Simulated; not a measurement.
**Relaxing scandium (dhcp)**

These are results of an electronic-structure code, DFT, RPBE, plane waves (420 eV) with PAW, scalar-relativistic, not measurements. The PAW files were generated under PBE, with cores re-solved for the functional.

k-point mesh 11×11×3, Fermi-Dirac smearing 0.1 eV, no spin polarisation. Cell and atoms relax.

Starting structure:

```
Sc
1.0
     3.28219    0.00000    0.00000
    -1.64109    2.84246    0.00000
     0.00000    0.00000   10.71962
Sc
4
Cartesian
  0.0000 0.0000 0.0000
  0.0000 0.0000 5.3598
  0.0000 1.8950 2.6799
  1.6411 0.9475 8.0397
```

Problem. The pressure at the start is 1.5 GPa. By how much does the volume change?

Solution. From 25.00 to 25.74 Å³ per atom, 3.0 %. The final cell has a = 3.338 Å, c = 10.668 Å (c/a = 3.195).

Problem. How much energy does the relaxation gain?

Solution. 5.1 meV per atom.

Path of the relaxation (the plane waves are chosen anew near the end, which can shift the energy a little):

| step | E − E(final) (meV/atom) | V (Å³/atom) | P (GPa) | max force (eV/Å) |
| --- | --- | --- | --- | --- |
| 0 | 5.06 | 25.002 | 1.50 | 0.000 |
| 1 | 0.48 | 25.948 | -0.39 | 0.000 |
| 2 | 0.16 | 25.763 | -0.04 | 0.000 |
| 3 | 0.14 | 25.741 | 0.00 | 0.000 |
| 4 | 0.00 | 25.741 | 0.00 | 0.000 |

Cost: the RPBE relaxation behind this (4 atoms in its input) took 15 s of wall time on 2 threads (processor not recorded). The program was a development build.
